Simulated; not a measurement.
## Nb started on a Pb site in rocksalt PbSe, 64 atoms, charge +1

All numbers below come from DFT, PBEsol, PAW, plane waves.

Command:

```sh
dft run in.yaml --threads 8 --pin off --max-ram 118750MiB --runs-dir r --events-out ev --progress --plain --backend cuda --devices 0, --max-vram 170GiB
```

The input less its lattice and atoms (starting moments on atoms near the defect: 2 μB in all):

```yaml
crystal:
  symmetry: { detect: false }
kpoints:
  mp_grid: { grid: [1, 1, 1], shift: [0.25, 0.25, 0.25] }
hamiltonian:
  xc: pbesol
total_charge: 1
magnetization:
  spin_polarized: true
scf:
  occupations: { method: fermi_dirac, width: 0.01 }
relax:
  f_tol: 0.03
  max_steps: 80
  escape_saddle: false
  adjacent_minimum: "off"
output:
  forces: true
  eigenvalues: true
  populations: true
  charged_corrections: { epsilon: 210 }
```

Start:

```
Se Pb Nb
1.0
    12.20000    0.00000    0.00000
     0.00000   12.20000    0.00000
     0.00000    0.00000   12.20000
Se Pb Nb
32 31 1
Direct
  0.24905 0.99783 0.99754
  0.24983 0.99888 0.50108
  0.24766 0.49931 0.99901
  0.25011 0.49924 0.49967
  0.74709 0.00054 0.00271
  0.74960 0.99915 0.50081
  0.74961 0.49858 0.99771
  0.74744 0.49897 0.50154
  0.00066 0.24649 0.99904
  0.00029 0.25007 0.49964
  0.99807 0.74993 0.00354
  0.99853 0.74798 0.50068
  0.50378 0.25095 0.00133
  0.49982 0.24982 0.50261
  0.50080 0.75017 0.00097
  0.50042 0.75055 0.50052
  0.00011 0.00090 0.24756
  0.00130 0.99925 0.74873
  0.99498 0.50048 0.24737
  0.99847 0.50068 0.74911
  0.49995 0.99924 0.25089
  0.49909 0.99757 0.74943
  0.50291 0.49878 0.24576
  0.49923 0.50162 0.75157
  0.25014 0.24973 0.25051
  0.25015 0.24913 0.75119
  0.25060 0.74986 0.25248
  0.24943 0.74740 0.75206
  0.74880 0.24736 0.25135
  0.75139 0.24912 0.74929
  0.74968 0.75316 0.25142
  0.75103 0.75136 0.74830
  0.00060 0.99875 0.00235
  0.00064 0.99943 0.50033
  0.00018 0.49866 0.00006
  0.99996 0.49809 0.49721
  0.49799 0.99934 0.99926
  0.49963 0.00288 0.50044
  0.49604 0.49889 0.99912
  0.25086 0.24958 0.99907
  0.24985 0.24971 0.50162
  0.25022 0.74933 0.99943
  0.25015 0.74969 0.50053
  0.74903 0.24928 0.00095
  0.74973 0.24866 0.50055
  0.75001 0.75319 0.00040
  0.75044 0.75172 0.50170
  0.24788 0.99789 0.25138
  0.25136 0.99944 0.75164
  0.24946 0.50306 0.25016
  0.25066 0.50206 0.75085
  0.74800 0.99852 0.25266
  0.74692 0.00060 0.74999
  0.74911 0.49740 0.24887
  0.75105 0.50187 0.75140
  0.00114 0.24948 0.24917
  0.99611 0.25020 0.75141
  0.99997 0.74940 0.25039
  0.99875 0.74866 0.74893
  0.49949 0.25057 0.25159
  0.50054 0.24871 0.75045
  0.50110 0.74655 0.25480
  0.49899 0.74902 0.75091
  0.49837 0.49872 0.49905
```

Steps:

```
 step  energy less the first (eV)  largest force component (eV/Å)
start                       0.000                           1.294
    1                      -1.206                           0.635
    2                      -1.505                           0.226
    3                      -1.528                           0.039
    4                      -1.529                           0.013
```

A structure on the way, about -1.21 eV from the start:

```
Se Pb Nb
1.0
    12.20000    0.00000    0.00000
     0.00000   12.20000    0.00000
     0.00000    0.00000   12.20000
Se Pb Nb
32 31 1
Cartesian
  3.0400 12.1832 12.1908
  3.0530 12.1906 6.1013
  3.0386 6.0895 12.1960
  3.2466 6.0924 6.0966
  9.1243 12.1994 0.0171
  9.1384 12.1910 6.1155
  9.1334 6.0929 12.1863
  8.9275 6.0897 6.1008
  0.0139 3.0291 12.1943
  0.0020 3.0505 6.0941
  12.1883 9.1345 0.0244
  12.1904 9.1275 6.1120
  6.1205 3.0589 0.0153
  6.0983 3.2395 6.1233
  6.0973 9.1421 0.0060
  6.0964 8.9621 6.1075
  0.0003 0.0051 3.0394
  0.0040 12.1941 9.1315
  12.1775 6.1038 3.0398
  12.1839 6.1014 9.1276
  6.0954 12.1942 3.0662
  6.0976 12.1861 9.1423
  6.1055 6.0916 3.1942
  6.0869 6.0970 8.9808
  3.0489 3.0491 3.0615
  3.0586 3.0400 9.1559
  3.0541 9.1413 3.0752
  3.0498 9.1267 9.1660
  9.1419 3.0428 3.0655
  9.1529 3.0481 9.1453
  9.1460 9.1569 3.0605
  9.1527 9.1562 9.1405
  12.1980 12.1854 0.0121
  0.0066 12.1942 6.1133
  12.1885 6.0866 12.1945
  12.1927 6.0795 6.0784
  6.0853 12.1872 0.0072
  6.0924 0.0226 6.0953
  6.0739 6.0910 12.1897
  3.0492 3.0366 12.1962
  3.0372 3.0377 6.1122
  3.0466 9.1525 12.1980
  3.0452 9.1572 6.1097
  9.1485 3.0420 0.0130
  9.1572 3.0398 6.1036
  9.1511 9.1797 0.0095
  9.1583 9.1626 6.1160
  3.0315 12.1891 3.0581
  3.0419 12.1999 9.1716
  3.0410 6.1145 3.0446
  3.0470 6.1116 9.1654
  9.1298 12.1847 3.0609
  9.1396 0.0050 9.1683
  9.1472 6.0746 3.0309
  9.1604 6.1189 9.1716
  0.0104 3.0375 3.0360
  12.1724 3.0382 9.1678
  12.1928 9.1505 3.0454
  12.1863 9.1489 9.1525
  6.0916 3.0385 3.0531
  6.0989 3.0376 9.1706
  6.1122 9.1350 3.0781
  6.0932 9.1404 9.1729
  6.0933 6.0892 6.0988
```

End:

```
Se Pb Nb
1.0
    12.20000    0.00000    0.00000
     0.00000   12.20000    0.00000
     0.00000    0.00000   12.20000
Se Pb Nb
32 31 1
Direct
  0.25005 0.99921 0.99974
  0.25205 0.99910 0.49966
  0.25209 0.49920 0.99948
  0.27730 0.49890 0.49937
  0.74903 0.99971 0.00075
  0.74718 0.99989 0.50083
  0.74729 0.49970 0.00096
  0.72131 0.50004 0.50103
  0.99946 0.25004 0.99979
  0.99922 0.25213 0.49971
  0.99986 0.74896 0.00091
  0.99992 0.74717 0.50100
  0.49946 0.25206 0.99958
  0.49905 0.27681 0.49944
  0.49985 0.74722 0.00091
  0.50011 0.72161 0.50106
  0.99912 0.99900 0.25074
  0.00022 0.00020 0.74950
  0.99916 0.49892 0.25300
  0.99987 0.50026 0.74773
  0.49905 0.99907 0.25301
  0.50028 0.00005 0.74779
  0.49894 0.49885 0.27604
  0.50003 0.50018 0.72402
  0.24876 0.24875 0.25000
  0.25047 0.25019 0.74886
  0.24945 0.74817 0.25086
  0.25093 0.74956 0.75000
  0.74828 0.24948 0.25066
  0.74986 0.25077 0.74979
  0.74885 0.74882 0.25159
  0.75046 0.75020 0.75047
  0.99974 0.99958 0.00071
  0.99975 0.99965 0.50063
  0.99962 0.49964 0.00045
  0.00020 0.49962 0.50046
  0.49962 0.99935 0.00036
  0.49970 0.00101 0.50040
  0.49966 0.49955 0.00067
  0.24855 0.24877 0.99906
  0.24915 0.24935 0.49912
  0.24951 0.75005 0.00036
  0.25109 0.74855 0.50041
  0.74969 0.24941 0.00036
  0.74835 0.25098 0.50023
  0.75053 0.75069 0.00174
  0.74998 0.75019 0.50183
  0.24827 0.99852 0.24921
  0.24963 0.00040 0.75101
  0.24937 0.49880 0.24935
  0.25126 0.50070 0.74927
  0.74946 0.99891 0.25014
  0.75056 0.00082 0.75179
  0.74798 0.49849 0.25152
  0.75012 0.50077 0.75161
  0.99857 0.24812 0.24892
  0.99972 0.24966 0.75084
  0.99915 0.74949 0.24998
  0.00049 0.75074 0.75160
  0.49856 0.24900 0.24907
  0.50009 0.25118 0.74918
  0.49898 0.74775 0.25190
  0.50037 0.75006 0.75141
  0.49954 0.49942 0.50017
```

Self-consistency was reached.

Time: 22 s of wall time on one NVIDIA GB200 with 8 processor threads, on a host shared with other runs; peak host memory 2.4 GiB.

Task: How much energy did the relaxation gain, and which atom moved most?

Result: 1.53 eV in 4 steps, from a start with small random displacements; atom 23 (Se) moved 0.37 Å, the median atom 0.03 Å (drift of the whole cell removed).

The moment started at 2 μB and ended at 2.0 μB; no other spin state is shown. The one k point has no symmetry partners, which can distort the end along one axis.
